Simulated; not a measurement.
Method: DFT PBE, scalar-relativistic, plane waves, PAW. All cells share a 420 eV cutoff and Γ-centred k meshes spaced at most about 0.3 Å⁻¹ (about 0.25 or finer for metals, 2π included). No spin polarisation.

These are static total energies at zero pressure.

Two relaxed structures of Al₃Si₂I:

A.

```
CELL_PARAMETERS angstrom
8.64196 0.00000 0.00000
0.00000 2.16829 3.78822
0.00000 -2.16829 3.78822
ATOMIC_POSITIONS crystal
Al 0.00000 0.20995 0.20995
Al 0.80927 0.87457 0.87457
Al 0.19073 0.87457 0.87457
Si 0.13896 0.54037 0.54037
Si 0.86104 0.54037 0.54037
I 0.50000 0.78615 0.78615
```

B.

```
CELL_PARAMETERS angstrom
-2.16311 4.24790 3.60542
2.16311 -4.24790 3.60542
2.16311 4.24790 -3.60542
ATOMIC_POSITIONS crystal
Al 0.40814 0.14524 0.26290
Al 0.88234 0.14524 0.73710
Al 0.34706 0.84706 0.50000
Si 0.61532 0.47078 0.14454
Si 0.32624 0.47078 0.85546
I 0.92331 0.92331 0.00000
```

Task: Which form is favoured at zero pressure, and by what margin per atom?

Result: A is lower, by 100 meV/atom. A has space group Amm2 (No. 38), 23.7 Å³/atom and no gap on its mesh; B has space group Imm2 (No. 44), 22.1 Å³/atom and no gap. Counting I or Si atoms around Al (for each partner element, those within 1.25 times its shortest distance or 1.15 times the sum of covalent radii, where it is the nearest in units of that sum or under 1.3; the shortest distance is added where it is long for a bond; a slash parts the counts of unlike sites), A has Al 4/6 from 2.8 Å and B has Al 4. A and B both hold Si–Si pairs. The lower one is the more open, so pressure narrows the difference. In A, around Al on a site of symmetry mm2 lie 6 Si at 2.78–2.79 Å and 6 Al at 3.00–3.03 Å; Si has 1 Si at 2.40 Å, 3 Al at 2.55–2.57 Å and 3 Al at 2.78–2.79 Å; around I lie 2 Al at 2.76 Å; 1 more site not described. In B, Al on a site of symmetry m is surrounded by 3 Si at 2.55–2.62 Å, 1 I at 2.75 Å and 1 Al at 2.95 Å; Si is surrounded by 1 Si at 2.46 Å and 5 Al at 2.55–2.64 Å; I has 2 Al at 2.75 Å; 1 more site not described. Both come from invented guesses.

Spin–orbit coupling, which can matter for I, is left out. Cells relaxed within their symmetry can be saddle points.
